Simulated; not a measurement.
# TiSe (zincblende): equation of state, part 2 of 3

Aim: the bulk modulus of TiSe (zincblende) from energies at several volumes around the relaxed one. This structure was made by substitution into a known type, so it needn't be the compound's stable form.

DFT PBE, scalar-relativistic, plane waves, PAW.

## 5. Volume × 1.040

input.yaml reads:

```yaml
crystal:
  lattice:
    - [0.0, 2.9457464352, 2.9457464352]
    - [2.9457464352, 0.0, 2.9457464352]
    - [2.9457464352, 2.9457464352, 0.0]
  atoms:
    - { symbol: Ti, position: [0.0, 0.0, 0.0], spin: 1.19 }
    - { symbol: Se, position: [0.25, 0.25, 0.25] }
basis:
  ecutwfc: 420
  ecutrho_ratio: 4
kpoints:
  mp_grid: { grid: [10, 10, 10] }
hamiltonian:
  xc: pbe
scf:
  occupations: { method: gaussian, width: 0.05 }
output:
  forces: true
  stress: true
  eigenvalues: true
  populations: true
  write_density: true
  write_potential: true
  elf: true
  volumetric_format: npy
magnetization:
  spin_polarized: true
```

Launch:

```sh
> dft run input.yaml --threads 2 --pin off --max-ram 2662MiB --backend cpu --events-out ev --progress --plain --runs-dir out
```

Standard output:

```text
Warning: RAYON_NUM_THREADS=2 ignored (pool sized by the plan → 2); use --threads N
Engine: dft, aarch64-unknown-linux-gnu
Pseudopotentials: kind: paw
Pseudopotential: Ti, paw, valence charge 12, recommended cutoff 420 eV (normal), Ti.paw
Pseudopotential: Se, paw, valence charge 16, recommended cutoff 420 eV (normal), Se.paw
Functional definition: PBE
  parameter kappa = 0.804
  parameter beta = 0.06672455060314922
  exchange = pbe_x(kappa = kappa, mu = beta*pi^2/3)
  correlation = pbe_c(beta = beta)
Crystal: 2 atoms, lattice volume = 51.123 Å³
Basis set: ecut = 420 eV, 965 PW (Γ), exchange–correlation on 60×60×60 points (8 copies of the dense FFT grid, shifted against one another)
Bands: 19, of which v1, the nominal top of the filled ones, is band 14 counted from 1 (13 counted from 0)
Symmetry: 24 space group operations
Space group: F-43m (ITA 216), of the structure as read, at distance tolerance 3.7e-5 Å
Magnetic group: BNS 216.74 (UNI 1576), of the structure as read, at distance tolerance 3.7e-5 Å
k-points: 47 of 1000 (time reversal used)
Non-local potential: Ti, projectors of the file, l = 0: 3, l = 1: 2, l = 2: 3, l = 3: 1
Non-local potential: Se, projectors of the file, l = 0: 2, l = 1: 2, l = 2: 3, l = 3: 1
PAW form: soft (Blöchl's): semilocal exchange-correlation on the pseudo side does not see the compensation charge
PAW one-centre angular grid: Ti, 590 points (default); XC on 64 Gauss nodes
PAW one-centre angular grid: Se, 590 points (default); XC on 64 Gauss nodes
Initial density: superposition of atomic densities (chi_scale 0.1, normalization cell, long waves kept (reshape's long-wave potential 0.00 eV rms))
Starting moments: Σ|m| = 1.19 μB on 1 of 2 sites
Initial wavefunctions: pseudopotential atomic-orbital guess
Functional: x = pbe(κ = 0.804, μ = 0.2195149727645171), c = pbe(β = 0.06672455060314922)
SCF iter   1: F=—  HF=-7969.951756 eV  |F-HF|=—  |Δ(HF+E_count)|=         —  Δρ=5.73e-2 (↑5.73e-2 ↓1.92e-2)  dr2=3.39e0  dr2_m=3.05e-1  M=1.852 μB ∫|m|=1.975 μB  β_m=0.30  ethr=3.10e-3  ⟨swp⟩=5.9  Hψ=7450  notcnv=0
Mixer restart at iter 1: flushing history
preconditioner: auto → Kerker (q_TF=auto, 2.468 Å⁻¹)  [metal: Δε(μ)=0.009 eV  Ē_g=6.886 eV  σ=0.050 eV  W_gap=0.10  n_scr=14 (ndim 8)  ℏωp=16.4 eV  f_vac=0.000  D(μ)=3.64/eV (n_scr^D=50)]
spin=Collinear: Kerker preconditioning applied to the charge; magnetization (m = ρ↑ − ρ↓) channel mixes plain (no charge-response kernel on spin).
SCF iter   2: F=—  HF=-7970.079717 eV  |F-HF|=—  |Δ(HF+E_count)|=   1.28e-1  Δρ=3.11e-2 (↑3.11e-2 ↓1.50e-2)  dr2=1.43e0  dr2_m=6.80e-2  M=1.736 μB ∫|m|=1.851 μB  β_m=0.50  ethr=3.10e-3  ⟨swp⟩=2.0  Hψ=3042  notcnv=0  defer=51
SCF iter   3: F=—  HF=-7969.995330 eV  |F-HF|=—  |Δ(HF+E_count)|=   8.44e-2  Δρ=7.71e-3 (↑7.71e-3 ↓6.96e-3)  dr2=1.24e-1  dr2_m=3.39e-3  M=1.659 μB ∫|m|=1.770 μB  β_m=0.72  ethr=3.10e-3  ⟨swp⟩=2.9  Hψ=2812  notcnv=0  defer=51
SCF iter   4: F=—  HF=-7969.959515 eV  |F-HF|=—  |Δ(HF+E_count)|=         —  Δρ=4.56e-3 (↑4.56e-3 ↓2.08e-3)  dr2=1.65e-2  dr2_m=2.85e-3  M=1.630 μB ∫|m|=1.748 μB  β_m=0.72  ethr=4.44e-4  ⟨swp⟩=2.2  Hψ=2947  notcnv=0  defer=51
Mixer restart at iter 4: flushing history
SCF iter   5: F=—  HF=-7969.964906 eV  |F-HF|=—  |Δ(HF+E_count)|=   5.39e-3  Δρ=1.40e-3 (↑1.40e-3 ↓1.12e-3)  dr2=3.97e-3  dr2_m=2.27e-4  M=1.621 μB ∫|m|=1.738 μB  β_m=0.86  ethr=5.90e-5  ⟨swp⟩=2.1  Hψ=2647  notcnv=0  defer=51
SCF iter   6: F=—  HF=-7969.966059 eV  |F-HF|=—  |Δ(HF+E_count)|=   1.15e-3  Δρ=6.62e-4 (↑6.62e-4 ↓5.18e-4)  dr2=8.26e-4  dr2_m=5.71e-5  M=1.607 μB ∫|m|=1.722 μB  β_m=0.88  ethr=1.42e-5  ⟨swp⟩=2.2  Hψ=3130  notcnv=0  defer=51
SCF iter   7: F=—  HF=-7969.966594 eV  |F-HF|=—  |Δ(HF+E_count)|=   5.35e-4  Δρ=2.77e-4 (↑2.77e-4 ↓2.56e-4)  dr2=2.64e-4  dr2_m=4.65e-7  M=1.602 μB ∫|m|=1.717 μB  β_m=0.88  ethr=2.95e-6  ⟨swp⟩=2.0  Hψ=3014  notcnv=0  defer=51
SCF iter   8: F=—  HF=-7969.966673 eV  |F-HF|=—  |Δ(HF+E_count)|=   7.96e-5  Δρ=1.59e-4 (↑1.31e-4 ↓1.59e-4)  dr2=3.45e-5  dr2_m=6.10e-6  M=1.597 μB ∫|m|=1.711 μB  β_m=0.94  ethr=9.42e-7  ⟨swp⟩=2.0  Hψ=3004  notcnv=0  defer=51
SCF iter   9: F=—  HF=-7969.966705 eV  |F-HF|=—  |Δ(HF+E_count)|=   3.17e-5  Δρ=2.43e-4 (↑2.43e-4 ↓9.82e-5)  dr2=2.24e-5  dr2_m=1.16e-5  M=1.589 μB ∫|m|=1.703 μB  β_m=0.97  ethr=1.23e-7  ⟨swp⟩=2.1  Hψ=2306  notcnv=0  defer=51
SCF iter  10: F=—  HF=-7969.966710 eV  |F-HF|=—  |Δ(HF+E_count)|=   4.95e-6  Δρ=4.48e-5 (↑2.79e-5 ↓4.48e-5)  dr2=3.57e-6  dr2_m=1.48e-7  M=1.588 μB ∫|m|=1.702 μB  β_m=0.99  ethr=8.01e-8  ⟨swp⟩=2.2  Hψ=3030  notcnv=0  defer=51
SCF iter  11: F=—  HF=-7969.966713 eV  |F-HF|=—  |Δ(HF+E_count)|=   3.30e-6  Δρ=3.41e-5 (↑3.41e-5 ↓2.82e-5)  dr2=6.06e-7  dr2_m=3.85e-7  M=1.585 μB ∫|m|=1.698 μB  β_m=0.99  ethr=1.28e-8  ⟨swp⟩=2.6  Hψ=2969  notcnv=0  defer=51
SCF iter  12: F=—  HF=-7969.966714 eV  |F-HF|=—  |Δ(HF+E_count)|=   5.65e-7  Δρ=8.69e-6 (↑6.33e-6 ↓8.69e-6)  dr2=3.36e-8  dr2_m=2.08e-8  M=1.583 μB ∫|m|=1.696 μB  β_m=1.00  ethr=2.16e-9  ⟨swp⟩=2.0  Hψ=2562  notcnv=0  defer=51
SCF iter  13: F=—  HF=-7969.966714 eV  |F-HF|=—  |Δ(HF+E_count)|=   1.17e-7  Δρ=3.06e-6 (↑3.06e-6 ↓3.05e-6)  dr2=1.30e-9  dr2_m=4.05e-9  M=1.582 μB ∫|m|=1.695 μB  β_m=1.00  ethr=1.20e-10  ⟨swp⟩=2.6  Hψ=2937  notcnv=0  defer=51
SCF iter  14: F=-7969.966714 eV  HF=-7969.966714 eV  |F-HF|=6.78e-10  |Δ(HF+E_count)|=   5.73e-9  Δρ=1.77e-6 (↑1.77e-6 ↓6.05e-7)  dr2=1.68e-9  dr2_m=5.39e-10  M=1.582 μB ∫|m|=1.695 μB  ethr=4.66e-12  ⟨swp⟩=6.9  Hψ=10288  notcnv=0
SCF 1 converged in 14 iterations: F = -7969.966714 eV  dr2 = 1.68e-9
SCF converged after 14 iterations
Magnetization: 1.5820 μB (14.7910 up, 13.2090 down)
Absolute magnetization: 1.6882 μB (∫|ρ↑−ρ↓|, with the PAW one-centre terms)
Spin contamination: 0.0111 ħ² per cell (⟨S²⟩ above its minimum at these occupations)
Per-site moments (μB) at R_I (Å): [(1.18265398835425, 1.0523251389711434), (-0.04044364957326634, 1.0523251389711434)]
Free energy (F): -7969.966714 eV
Harris-Foulkes:  -7969.966714 eV  (|F-HF|=6.78e-10)
Internal energy: -7969.961473 eV  (E = F + TS)
E sigma→0 (E₀):  -7969.964094 eV
Entropy (-TS):   -0.005241 eV (-2.620 meV/atom)
Fermi energy:    8.721927 eV
--- Per-component energies (eV) ---
  E_band       = -608.305017
  E_kinetic    = 390.978390
  E_local      = -3753.239916  (includes V_loc(G=0)·N_el)
  E_nonlocal   = -584.546049
  E_hartree    = 1755.764017
  E_xc         = -200.960762
  E_vxc        = -219.178590  (∫ρ·V_xc dr)
  E_paw        = -2960.417115  (= ΣΔE_a)
  E_vpaw       = 46.152478  (= ΣTr[D̂ρ^β])
  E_aug_tail   = -0.000475  (compensation charges beyond the density's cutoff)
  E_ewald      = -2617.539563
  E_smearing   = -0.005241  (= −TS)
  E_closure    = 0.000000  (closes the sum)
  Σ components = -7969.966714   (vs F -7969.966714, Δ=0.00e0)
--- Forces (eV/Å), atoms counted from 1 ---
  atom   1  Ti     0.00000000    -0.00000000     0.00000000
  atom   2  Se    -0.00000000     0.00000000     0.00000000
  max |Σ_I F_I| component: 1.39e-16 eV/Å
--- Stress (GPa, compression-positive) ---
       -1.703904       0.000000      -0.000000
       -0.000000      -1.703904       0.000000
       -0.000000      -0.000000      -1.703904
  P = ⅓ Tr σ = -1.7039 GPa (-17.039 kbar)
--- Band table (eV; the first three rows and the last of 94) ---
  k-point 0 ↑: bands = ["-49.0952", "-39.6356", "-39.6356", "-39.6356", "-39.6283", "-39.6283", "-25.3994", "-25.3994", "-25.3994", "-5.5627", "4.7876", "4.7876", "4.7876", "8.4774", "8.4774", "9.3130", "11.6397", "11.6397", "11.6397"]
  k-point 1 ↑: bands = ["-49.0951", "-39.6356", "-39.6356", "-39.6355", "-39.6283", "-39.6283", "-25.4017", "-25.3997", "-25.3997", "-5.5162", "4.5794", "4.8066", "4.8066", "8.4570", "8.4570", "9.6279", "11.3745", "11.5454", "11.5454"]
  k-point 2 ↑: bands = ["-49.0948", "-39.6355", "-39.6355", "-39.6353", "-39.6283", "-39.6283", "-25.4078", "-25.4007", "-25.4007", "-5.3915", "4.1294", "4.8525", "4.8525", "8.4352", "8.4352", "10.0900", "11.0054", "11.2771", "11.2771"]
  k-point 46 ↓: bands = ["-47.8728", "-39.6451", "-39.6450", "-39.6442", "-39.6384", "-39.6383", "-24.1978", "-24.1866", "-24.1833", "-4.8864", "4.0071", "4.5251", "5.1064", "8.5064", "9.5357", "10.3770", "10.4923", "11.1998", "14.3105"]
--- Löwdin populations: 2 sites ---
  site symbol       q [e]    m [muB]
     0     Ti     11.3749     1.6424
     1     Se     16.4764    -0.1105
  spilling = 0.005311 (of n_electrons = 28.000000)
```

Run time: 7.7 s. Hardware: 2 threads of Arm Neoverse V2, shared host; peak memory 0.41 GiB.

Read off: volume 25.561 Å³/atom, pressure -1.70 GPa, no gap, spin moments in the atoms' spheres Ti 1.18 μB.

Axes a, b and c in the maps are those of this run's conventional cell (a, b, c = 5.891, 5.891, 5.891 Å).

Density in a lattice plane of the grid's cell (edges 5.89 and 5.89 Å, at 0.000 of the third edge), which holds Ti.

Ten even steps from '0' (0.02 e/Å³) to '9' (10.27 e/Å³):
```
873100000000000000000137
321000000000000000000012
000000000000000000000000
000000000000000000000000
000000000000000000000000
000000000000000000000000
000000000000000000000000
000000000012321000000000
000000000137873100000000
000000000158985100000000
000000000137873100000000
000000000012321000000000
000000000000000000000000
000000000000000000000000
000000000000000000000000
000000000000000000000000
000000000000000000000000
321000000000000000000012
873100000000000000000137
985100000000000000000158
```
Columns run along the first of these edges and rows up along the second, over one cell in 24 and 20 even steps from the bottom left corner. Atoms in the plane (fractional): Ti at (0.00, 0.00), Ti at (0.50, 0.50).

ELF in the same plane.

Ten even steps from ' ' (0.00) to '@' (0.68):
```
==**%%**::........              ........::**%%**
@@@@##--..::----::..          ..::----::..--**@@
++==::..::==**++==--....  ....--==++**==::..::==
......--++##%%##**==::......::==**##%%##++--....
....::==**%%%%%%**==::......::==**%%%%%%**==::..
....::==**##%%##++--..........--++##%%##**==::..
  ....--==++**==::..::==++==::..::==**++==--....
      ..::----::..--##@@@@@@**--..::----::..    
        ........::**%%**==**%%**::........      
          ......--%%%%::  ::%%%%--......        
        ........::**%%**==**%%**::........      
      ..::----::..--**@@@@@@##--..::----::..    
  ....--==++**==::..::==++==::..::==**++==--....
....::==**##%%##++--..........--++##%%##**==::..
....::==**%%%%%%**==::......::==**%%%%%%**==::..
......--++##%%##**==::......::==**##%%##++--....
++==::..::==**++==--....  ....--==++**==::..::==
@@@@**--..::----::..          ..::----::..--##@@
==**%%**::........              ........::**%%**
  ::%%%%--......                  ......--%%%%::
```
Columns run along the first of these edges and rows up along the second, over one cell in 24 and 20 even steps from the bottom left corner. Atoms in the plane (fractional): Ti at (0.00, 0.00), Ti at (0.50, 0.50).

Both are smooth fields of the valence electrons: close to the nuclei they are not physical.

Spin density (up less down) in a lattice plane of the grid's cell (edges 5.89 and 5.89 Å, at 0.000 of the third edge), which holds Ti.

Values in e/Å³, 12 rows by 12 columns:
```
0.65 0.23 0.07 0.02 0.01 0.00 0.00 0.00 0.01 0.02 0.07 0.23
0.14 0.07 0.02 0.01 0.00 0.01 0.01 0.01 0.00 0.01 0.02 0.07
0.03 0.02 0.01 0.00 0.01 0.02 0.03 0.02 0.01 0.00 0.01 0.02
0.01 0.01 0.00 0.01 0.02 0.07 0.14 0.07 0.02 0.01 0.00 0.01
0.00 0.00 0.01 0.02 0.07 0.23 0.65 0.23 0.07 0.02 0.01 0.00
0.00 0.00 0.01 0.03 0.14 0.65 1.15 0.65 0.14 0.03 0.01 0.00
0.00 0.00 0.01 0.02 0.07 0.23 0.65 0.23 0.07 0.02 0.01 0.00
0.01 0.01 0.00 0.01 0.02 0.07 0.14 0.07 0.02 0.01 0.00 0.01
0.03 0.02 0.01 0.00 0.01 0.02 0.03 0.02 0.01 0.00 0.01 0.02
0.14 0.07 0.02 0.01 0.00 0.01 0.01 0.01 0.00 0.01 0.02 0.07
0.65 0.23 0.07 0.02 0.01 0.00 0.00 0.00 0.01 0.02 0.07 0.23
1.15 0.65 0.14 0.03 0.01 0.00 0.00 0.00 0.01 0.03 0.14 0.65
```
Columns run along the first of these edges and rows up along the second, over one cell in 12 and 12 even steps from the bottom left corner. Atoms in the plane (fractional): Ti at (0.00, 0.00), Ti at (0.50, 0.50).

The highest ELF values outside the cores: 0.82 in the shell around Se, 0.9 Å from Se.

ELF in the plane through atom 1 (Ti) and two of its nearest Se neighbours, 7.2 Å on a side, that atom in the middle and its first bond to the right.

Ten even steps from '0' (0.00) to '9' (0.82):
```
4211125778887521000111100
4542158999999741000001111
6675169975699852000000111
2055279941379852000000011
7674169975699851000001111
5531158999999631012344433
0000146888753211246788875
1111123332134421379999998
1111111102675762499855898
1111111003740462499612698
1111111002675762499856898
4321111111255411489999997
7642100111110001357888632
9863100001111011233321244
9974100000011111111015767
8974100000001111110016602
9974100000111111111015767
9852001234443211111112455
4211125678887421000111100
```
Atoms in the plane (Å from the middle): Se (2.6, 0.0), Ti (3.4, -2.4), Se (-0.9, 2.4), Ti (0.0, 0.0), Ti (-3.4, 2.4).

(Continued in part 3 of 3.)
